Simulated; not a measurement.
Geometry optimisation: input, command and trajectory.

```yaml
crystal:
  lattice:
    - [3.8226939779, 0.0, 0.0]
    - [-1.9113469889, 3.3105500958, 0.0]
    - [0.0, 0.0, 3.0179166018]
  atoms:
    - { symbol: Ru, position: [0.3333333333, 0.6666666667, 0.5] }
    - { symbol: Ru, position: [0.6666666667, 0.3333333333, 0.5] }
    - { symbol: Ir, position: [0.0, 0.0, 0.0] }
basis:
  ecutwfc: 420
kpoints:
  mp_grid: { grid: [6, 6, 6] }
hamiltonian:
  xc: pbe
scf:
  occupations: { method: gaussian, width: 0.1 }
  lower_state_search: "off"
output:
  forces: true
  stress: true
  eigenvalues: true
relax:
  adjacent_minimum: "off"
  f_tol: 0.04
  max_steps: 70
  cell: { stress_tol: 0.4 }
```

```bash
dft run input.yaml --threads 1 --pin off --max-ram 2560MiB --backend cpu --events-out ev --progress --plain --runs-dir out
```

Computed with DFT PBE, scalar-relativistic, plane waves, PAW.

Of 9 frames 8 are shown, positions in Å and forces in eV/Å; the SCF threshold varies from step to step. Steps run on the plane waves of an earlier cell, with a Pulay correction in the pressure. The basis is chosen afresh for the last frame, the zero of the energies, and at times for earlier ones too; energy and pressure step there, also at an unchanged geometry. Here that happened at step 7 (-6 meV/atom, 1.0 GPa); the frames before carry an error of that size.

```xyz
3
Lattice="3.8227 0.0000 0.0000 -1.9113 3.3106 0.0000 0.0000 0.0000 3.0179" Properties=species:S:1:pos:R:3:forces:R:3 pbc="T T T" step=1 free_energy_over_end_meV_per_atom=890.43 pressure_GPa=76.48
Ru    0.0000    2.2070    1.5090    0.0000    0.0000    0.0000
Ru    1.9113    1.1035    1.5090    0.0000    0.0000    0.0000
Ir    0.0000    0.0000    0.0000    0.0000    0.0000    0.0000
3
Lattice="4.0090 0.0000 0.0000 -2.0045 3.4719 0.0000 0.0000 0.0000 3.0360" Properties=species:S:1:pos:R:3:forces:R:3 pbc="T T T" step=2 free_energy_over_end_meV_per_atom=340.24 pressure_GPa=21.34
Ru    0.0000    2.3146    1.5180    0.0000    0.0000    0.0000
Ru    2.0045    1.1573    1.5180    0.0000    0.0000    0.0000
Ir    0.0000    0.0000    0.0000    0.0000    0.0000    0.0000
3
Lattice="4.1383 0.0000 0.0000 -2.0692 3.5839 0.0000 0.0000 0.0000 2.8920" Properties=species:S:1:pos:R:3:forces:R:3 pbc="T T T" step=3 free_energy_over_end_meV_per_atom=111.40 pressure_GPa=6.93
Ru    0.0000    2.3893    1.4460    0.0000    0.0000    0.0000
Ru    2.0692    1.1946    1.4460    0.0000    0.0000    0.0000
Ir    0.0000    0.0000    0.0000    0.0000    0.0000    0.0000
3
Lattice="4.2299 0.0000 0.0000 -2.1149 3.6632 0.0000 0.0000 0.0000 2.7482" Properties=species:S:1:pos:R:3:forces:R:3 pbc="T T T" step=4 free_energy_over_end_meV_per_atom=14.39 pressure_GPa=3.85
Ru    0.0000    2.4421    1.3741    0.0000    0.0000    0.0000
Ru    2.1149    1.2211    1.3741    0.0000    0.0000    0.0000
Ir    0.0000    0.0000    0.0000    0.0000    0.0000    0.0000
3
Lattice="4.2754 0.0000 0.0000 -2.1377 3.7026 0.0000 0.0000 0.0000 2.7258" Properties=species:S:1:pos:R:3:forces:R:3 pbc="T T T" step=5 free_energy_over_end_meV_per_atom=6.99 pressure_GPa=-1.37
Ru    0.0000    2.4684    1.3629    0.0000    0.0000    0.0000
Ru    2.1377    1.2342    1.3629    0.0000    0.0000    0.0000
Ir    0.0000    0.0000    0.0000    0.0000    0.0000    0.0000
3
Lattice="4.2728 0.0000 0.0000 -2.1364 3.7003 0.0000 0.0000 0.0000 2.7154" Properties=species:S:1:pos:R:3:forces:R:3 pbc="T T T" step=6 free_energy_over_end_meV_per_atom=6.57 pressure_GPa=0.13
Ru    0.0000    2.4669    1.3577    0.0000    0.0000    0.0000
Ru    2.1364    1.2334    1.3577    0.0000    0.0000    0.0000
Ir    0.0000    0.0000    0.0000    0.0000    0.0000    0.0000
3
Lattice="4.2728 0.0000 0.0000 -2.1364 3.7003 0.0000 0.0000 0.0000 2.7154" Properties=species:S:1:pos:R:3:forces:R:3 pbc="T T T" step=7 free_energy_over_end_meV_per_atom=0.27 pressure_GPa=1.13
Ru    0.0000    2.4669    1.3577    0.0000    0.0000    0.0000
Ru    2.1364    1.2334    1.3577    0.0000    0.0000    0.0000
Ir    0.0000    0.0000    0.0000    0.0000    0.0000    0.0000
3
Lattice="4.2809 0.0000 0.0000 -2.1405 3.7074 0.0000 0.0000 0.0000 2.7141" Properties=species:S:1:pos:R:3:forces:R:3 pbc="T T T" step=9 free_energy_over_end_meV_per_atom=0.00 pressure_GPa=0.06
Ru    0.0000    2.4716    1.3570    0.0000    0.0000    0.0000
Ru    2.1405    1.2358    1.3570    0.0000    0.0000    0.0000
Ir    0.0000    0.0000    0.0000    0.0000    0.0000    0.0000
```

The start puts this composition into another compound's structure type, which needn't suit it. At the end the space group is P6/mmm (tolerance 0.05 Å).

The run took 16 s on 1 thread of Arm Neoverse V2, on a shared host, peak memory 0.33 GiB.

The k mesh is coarse. Spin–orbit coupling is left out, which can shift energies with elements as heavy as these.